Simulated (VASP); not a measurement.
# TaS2 in VASP: relaxation of cell and atoms with PBE

Aim: the relaxation of cell and atoms of TaS2 with PBE.

All numbers are computed with VASP 6.6.1; they aren't measurements. Logs are shortened: lines on timing, memory, paths and dates and some standing lists are left out, and cuts for length are marked.

## 1. Starting point

The cell holds a sheet with vacuum, 3 atoms: a = 3.320 Å, b = 3.320 Å, c = 19.120 Å, α = 90.00°, β = 90.00°, γ = 120.00°.

The cell was built by a generator and needn't be a form met in nature.

## 2. Relaxation of cell and atoms, PBE

Contents of INCAR:

```
SYSTEM = TaS2
  PREC = Accurate
  ENCUT = 600
  EDIFF = 1E-6
  ISMEAR = 0
  SIGMA = 0.08
  LREAL = .FALSE.
  LASPH = .TRUE.
  NELM = 120
  ALGO = Normal
  ISIF = 3
  LWAVE = .FALSE.
  LCHARG = .FALSE.
  GGA = PE
  IBRION = 2
  NSW = 60
  EDIFFG = -0.005
  LATTICE_CONSTRAINTS = .TRUE. .TRUE. .FALSE.
  KPAR = 2
```

Contents of KPOINTS:

```
regular mesh
0
G
  12 12 1
  0 0 0
```

Contents of POSCAR:

```
TaS2
1.0
    3.3200000000      0.0000000000      0.0000000000
   -1.6600000000      2.8752043400      0.0000000000
    0.0000000000      0.0000000000     19.1200000000
S Ta
2 1
Direct
    0.6666670000      0.3333330000      0.4184100400
    0.6666670000      0.3333330000      0.5815899600
    0.3333330000      0.6666670000      0.5000000000
```

Potentials or basis: VASP PAW PBE potentials, release 64 (S, Ta_pv).

On the command line:

```console
$ cat potpaw_PBE.64/S/POTCAR potpaw_PBE.64/Ta_pv/POTCAR > POTCAR
$ mpirun -np 2 vasp_std > vasp.out
```

OUTCAR:

```text
SYSTEM = TaS2
   PREC = Accurate
   ENCUT = 600
   EDIFF = 1E-6
   ISMEAR = 0
   LREAL = .FALSE.
   LASPH = .TRUE.
   NELM = 120
   ISIF = 3
   GGA = PE
   IBRION = 2
   NSW = 60
   EDIFFG = -0.005

 ion  position               nearest neighbor table
   1  0.667  0.333  0.418-   3 2.47   3 2.47   3 2.47
   2  0.667  0.333  0.582-   3 2.47   3 2.47   3 2.47
   3  0.333  0.667  0.500-   1 2.47   2 2.47   1 2.47   2 2.47   1 2.47   2 2.47

  LATTYP: Found a hexagonal cell.
 ALAT       =     3.3200000000
 C/A-ratio  =     5.7590361446

  Lattice vectors:

 A1 = (   3.3200000000,   0.0000000000,   0.0000000000)
 A2 = (  -1.6600000000,   2.8752043400,   0.0000000000)
 A3 = (   0.0000000000,   0.0000000000,  19.1200000000)

Analysis of symmetry for initial positions (statically):
=====================================================================
 Subroutine PRICEL returns:
 Original cell was already a primitive cell.

 Routine SETGRP: Setting up the symmetry group for a
 hexagonal supercell.

 Subroutine GETGRP returns: Found 12 space group operations
 (whereof 12 operations were pure point group operations)
 out of a pool of 24 trial point group operations.

The static configuration has the point symmetry D_3h.

Analysis of symmetry for dynamics (positions and initial velocities):
=====================================================================
 Subroutine PRICEL returns:
 Original cell was already a primitive cell.

 Routine SETGRP: Setting up the symmetry group for a
 hexagonal supercell.

 Subroutine GETGRP returns: Found 12 space group operations
 (whereof 12 operations were pure point group operations)
 out of a pool of 24 trial point group operations.

The dynamic configuration has the point symmetry D_3h.

 Subroutine INISYM returns: Found 12 space group operations
 (whereof 12 operations are pure point group operations),
 and found     1 'primitive' translations

----------------------------------------------------------------------------------------

                                     Primitive cell

  volume of cell :     182.5134

  direct lattice vectors                    reciprocal lattice vectors
[... 88 lines left out ...]
   NFREE  =      1    steps in history (QN), initial steepest desc. (CG)
   ISIF   =      3    stress and relaxation
   ISYM   =      2    0-nonsym 1-usesym 2-fastsym
   POTIM  = 0.5000    time-step for ionic-motion
   TEBEG  =    0.0;   TEEND  =   0.0 temperature during run
   PSTRESS=    0.0 pullay stress
   NELECT =      23.0000    total number of electrons
   NUPDOWN=      -1.0000    fix difference up-down
   EMIN   =  10.00;   EMAX   =-10.00  energy-range for DOS
   EFERMI =   0.00;   METHOD = LEGACY
   ISMEAR =     0;   SIGMA  =   0.08  broadening in eV -4-tet -1-fermi 0-gaus
   EFERMI_NEDOS =   21; number of points for ismear=-14 and -15
   IALGO  =     38    algorithm
   IMIX   =      4    mixing-type and parameters
     AMIX     =   0.40;   BMIX     =  1.00
     AMIX_MAG =   1.60;   BMIX_MAG =  1.00
  volume/ion in A,a.u.               =      60.84       410.55
  Fermi-wavevector in a.u.,A,eV,Ry     =   0.820766  1.551022  9.165652  0.673656
  Thomas-Fermi vector in A             =   1.931806
   LORBIT       =      0    0 simple, 1 ext, 2 COOP (PROOUT), +10 PAW based schemes
   GGA     = PE    functional components
   LHFCALC =     F    Hartree Fock is set to
   AEXX    =    0.0000 exact exchange contribution
   IVDW    =     0    specifies the selected vdW correction
   LEPSILON=     F    determine dielectric tensor
   LRPA    =     F    only Hartree local field effects (RPA)
 conjugate gradient relaxation of ions
 non-spin polarized calculation
 Gauss-broadening in eV      SIGMA  =   0.08
  energy-cutoff  :      600.00
  volume of cell :      182.51
 maximum number of plane-waves:      6151
 NGX is ok and might be reduce to    28
   NGX = 13   NGY = 13   NGZ = 77

--------------------------------------- Ionic step        1  -------------------------------------------

 number of electron      22.9999998 magnetization

 Free energy of the ion-electron system (eV)
  ---------------------------------------------------
  ext. energy  EPLUGINS =         0.00000000
  ---------------------------------------------------
  free energy    TOTEN  =       -23.21621343 eV

  energy without entropy =      -23.20926507  energy(sigma->0) =      -23.21273925

------------------------ aborting loop because EDIFF is reached ----------------------------------------

  FORCE on cell =-STRESS in cart. coord.  units (eV):
  Direction    XX          YY          ZZ          XY          YZ          ZX
  --------------------------------------------------------------------------------------
  -------------------------------------------------------------------------------------
  Total        0.7672158      0.7672158      0.5459194      0.0000000      0.0000000     -0.0000000
  in kB        6.7349352      6.7349352      4.7923048      0.0000000      0.0000000     -0.0000000
  external PRESSURE =       6.0873918 kB  Pullay stress =       0.0000000 kB
[... 92 lines left out ...]
  FREE ENERGIE OF THE ION-ELECTRON SYSTEM (eV)
  ---------------------------------------------------
  free  energy   TOTEN  =       -23.2214322488 eV

  energy  without entropy=      -23.2142783075  energy(sigma->0) =      -23.21785528

[... ionic steps 4 to 10 ...]

--------------------------------------- Ionic step       11  -------------------------------------------

 number of electron      22.9999998 magnetization

------------------------ aborting loop because EDIFF is reached ----------------------------------------
[... 69 lines left out ...]
--------------------------------------- Ionic step       13  -------------------------------------------

 number of electron      22.9999998 magnetization

 Free energy of the ion-electron system (eV)
  ---------------------------------------------------
  ext. energy  EPLUGINS =         0.00000000
  ---------------------------------------------------
  free energy    TOTEN  =       -23.22144286 eV

  energy without entropy =      -23.21426937  energy(sigma->0) =      -23.21785612

 E-fermi :  -2.5766     XC(G=0):  -3.8294

 val. band max:       -2.6221256056   @ k =   0.1667   0.1667   0.0000
 cond. band min:      -2.5480719858   @ k =   0.2500   0.0000   0.0000
 fundamental gap:      0.0740536198
 Fermi energy:        -2.5766201836

 k-point     1 :       0.0000    0.0000    0.0000
  band No.  band energies     occupation
      1     -37.1425      2.00000
      2     -37.0374      2.00000
      3     -37.0374      2.00000
      4     -16.5650      2.00000
      5     -15.0185      2.00000
      6      -8.1270      2.00000
      7      -5.0078      2.00000
      8      -5.0078      2.00000
      9      -4.1015      2.00000
     10      -3.8868      2.00000
     11      -3.8868      2.00000
     12      -1.5488      0.00000
     13       0.6611      0.00000
     14       0.6612      0.00000
[... 353 lines left out ...]
  FREE ENERGIE OF THE ION-ELECTRON SYSTEM (eV)
  ---------------------------------------------------
  free  energy   TOTEN  =       -23.2214428639 eV

  energy  without entropy=      -23.2142693710  energy(sigma->0) =      -23.21785612

 reached required accuracy - stopping structural energy minimisation
```

CONTCAR:

```text
TaS2
   1.00000000000000
     3.3403982953765206    0.0000000000000000    0.0000000000000000
    -1.6701991476882603    2.8928697819795479    0.0000000000000000
     0.0000000000000000    0.0000000000000000   19.1200000000000010
  S               Ta
     2     1
Direct
     0.6666669999999968    0.3333330000000032    0.4182403430903610
     0.6666669999999968    0.3333330000000032    0.5817596569096390
     0.3333330000000032    0.6666669999999968    0.5000000000000000

  0.00000000E+00  0.00000000E+00  0.00000000E+00
  0.00000000E+00  0.00000000E+00  0.00000000E+00
  0.00000000E+00  0.00000000E+00  0.00000000E+00
```

Run time: 3.4 min. Hardware: 2 MPI ranks of Intel Xeon Platinum 8488C (Sapphire Rapids), shared host; peak memory 0.4 GiB.

Results:

```yaml
Free_energy: -23.2214 eV
Relaxed_volume: 61.59 Å³/atom
Relaxed_cell: a = 3.340 Å, b = 3.340 Å, c = 19.120 Å, α = 90.00°, β = 90.00°, γ = 120.00°
Space_group_after_relaxing_to_0.05_Å: P-6m2 (No. 187)
Energy_gained_by_relaxing: 1.7 meV/atom
Ionic_steps: 13
Largest_force_after_relaxing: 0.005 eV/Å
Band_gap_on_the_k_mesh: none (metal or under the smearing width)
```

Forces in eV/Å, atoms in the order of the input:
```
S    0.000  0.000 -0.005
S    0.000  0.000  0.005
Ta   0.000  0.000  0.000
```

Step by step:
```tsv
step	energy change (eV)	largest force (eV/Å)	pressure (GPa)	volume (Å³)
1	0.0000	0.1775	0.61	182.51
2	0.0007	0.1943	-0.62	187.04
3	-0.0052	0.0067	-0.01	184.69
4	-0.0052	0.0026	0.00	184.65
5	-0.0052	0.0003	0.02	184.67
6	-0.0052	0.0088	0.02	184.73
7	-0.0052	0.0068	0.01	184.76
8	-0.0052	0.0058	0.00	184.78
9	-0.0052	0.0059	0.00	184.78
10	-0.0052	0.0063	0.00	184.77
11	-0.0052	0.0066	0.00	184.77
12	-0.0052	0.0067	0.00	184.77
13	-0.0052	0.0050	0.00	184.76
```

Final structure:
```
CELL_PARAMETERS angstrom
3.34040 0.00000 0.00000
-1.67020 2.89287 0.00000
0.00000 0.00000 19.12000
ATOMIC_POSITIONS crystal
S 0.66667 0.33333 0.41824
S 0.66667 0.33333 0.58176
Ta 0.33333 0.66667 0.50000
```
